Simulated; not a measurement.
Level of theory: DFT PBE, scalar-relativistic, plane waves, PAW. All cells share a 420 eV cutoff and Γ-centred k meshes spaced at most about 0.3 Å⁻¹ (about 0.25 or finer for metals, 2π included). No spin polarisation.

These are static total energies at zero pressure.

Two forms of Ca2Si3N3 were relaxed alike.

A.

```yaml
crystal:
  lattice:
    - [3.50962, 2.02628, 2.81493]
    - [-3.50962, 2.02628, 2.81493]
    - [0.00000, -4.05256, 2.81493]
  atoms:
    - { symbol: Ca, position: [0.81985, 0.81985, 0.81985] }
    - { symbol: Ca, position: [0.18015, 0.18015, 0.18015] }
    - { symbol: Si, position: [0.30674, 0.50000, 0.69326] }
    - { symbol: Si, position: [0.69326, 0.30674, 0.50000] }
    - { symbol: Si, position: [0.50000, 0.69326, 0.30674] }
    - { symbol: N, position: [0.69260, 0.00000, 0.30740] }
    - { symbol: N, position: [0.30740, 0.69260, 0.00000] }
    - { symbol: N, position: [0.00000, 0.30740, 0.69260] }
```

B.

```yaml
crystal:
  lattice:
    - [0.00000, 3.63489, 5.37471]
    - [3.41471, 0.00000, 5.37471]
    - [3.41471, 3.63489, 0.00000]
  atoms:
    - { symbol: Ca, position: [0.85866, 0.29427, 0.70573] }
    - { symbol: Ca, position: [0.29427, 0.85866, 0.14134] }
    - { symbol: Si, position: [0.99451, 0.57121, 0.00549] }
    - { symbol: Si, position: [0.57121, 0.99451, 0.42879] }
    - { symbol: Si, position: [0.38853, 0.38853, 0.61147] }
    - { symbol: N, position: [0.86505, 0.39025, 0.13495] }
    - { symbol: N, position: [0.39025, 0.86505, 0.60975] }
    - { symbol: N, position: [0.86728, 0.86728, 0.13272] }
```

**Question.** Which would you expect to be lower, and how large is the difference?

**Answer.** A is lower, by 115 meV/atom. A has space group R32 (No. 155), 15.0 Å³/atom and no gap on its mesh; B has space group Fmm2 (No. 42), 16.7 Å³/atom and no gap. The shortest distance is 1.78 Å (Si–N) in A and 1.68 Å (Si–N) in B. A and B both hold Si–Si units of three or more atoms. The denser one is the lower, and pressure would at first widen the difference. In A, Ca is surrounded by 6 N at 2.64–2.76 Å, 6 Si at 2.96–3.02 Å and 1 Ca at 3.04 Å; Si is surrounded by 2 N at 1.78 Å, 2 Si at 2.35 Å and 4 Ca at 2.96–3.02 Å; N has 2 Si at 1.78 Å and 4 Ca at 2.64–2.76 Å. In B, Ca has 2 N at 2.45 Å, 3 N at 2.67–2.75 Å and 1 Si at 2.88 Å; around Si on a site of symmetry m lie 2 N at 1.68–1.71 Å and 1 Si at 2.27 Å; N on a site of symmetry m has 1 Si at 1.68 Å, 2 Ca at 2.45 Å and 2 Ca at 2.67 Å; 2 more sites not described. Both come from invented guesses.

In R32, Fmm2 an odd number of electrons in the primitive cell allows no gap without spin; a larger cell or a magnetic state could open one. A magnetic state wasn't ruled out in cells without spin, among them R32, Fmm2. Cells relaxed within their symmetry can be saddle points.
